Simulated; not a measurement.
The calculation used DFT PBE, scalar-relativistic, plane waves, PAW. Settings: cutoff 420 eV, Γ-centred meshes spaced at most about 0.3 Å⁻¹, and about 0.25 Å⁻¹ or finer for metals (2π included), Gaussian smearing. No spin polarisation.

Temperature and zero-point effects are left out.

Two relaxed structures of Zr₂AlN₃:

A.

```xyz
6
Lattice="3.1354 0.0000 0.0000 -1.5677 2.7154 0.0000 0.0000 0.0000 7.7812" Properties=species:S:1:pos:R:3 pbc="T T T"
Zr    1.5677    0.9051    2.5832
Zr    0.0000    1.8102    5.1980
Al    0.0000    0.0000    0.0000
N     0.0000    1.8102    1.1181
N     0.0000    0.0000    3.8906
N     1.5677    0.9051    6.6631
```

B.

```xyz
6
Lattice="3.3886 0.0000 0.0000 -1.6943 2.9346 0.0000 0.0000 0.0000 8.3723" Properties=species:S:1:pos:R:3 pbc="T T T"
Zr    0.0000    1.9564    0.1048
Zr    1.6943    0.9782    5.5337
Al    0.0000    0.0000    2.7504
N     1.6943    0.9782    7.6543
N     0.0000    0.0000    4.6893
N     0.0000    1.9564    2.2913
```

Question: Which would you expect to be lower, and how large is the difference?

Answer: A is lower, by 204 meV/atom. A has Zr and Al ordered on rock salt sites, space group P-3m1 (No. 164), 11.0 Å³/atom and no gap on its mesh; B has Zr and Al ordered on zinc blende sites, space group P3m1 (No. 156), 13.9 Å³/atom and no gap. Counting N atoms around Al and Zr (those within 1.25 times the shortest such distance or 1.15 times the sum of covalent radii, 1.27 where that leaves under three), A has Zr 6, Al 6 and B has Zr 4, Al 4. The denser one is the lower, and pressure would at first widen the difference. Both come from invented guesses.

Cells relaxed within their symmetry can be saddle points.
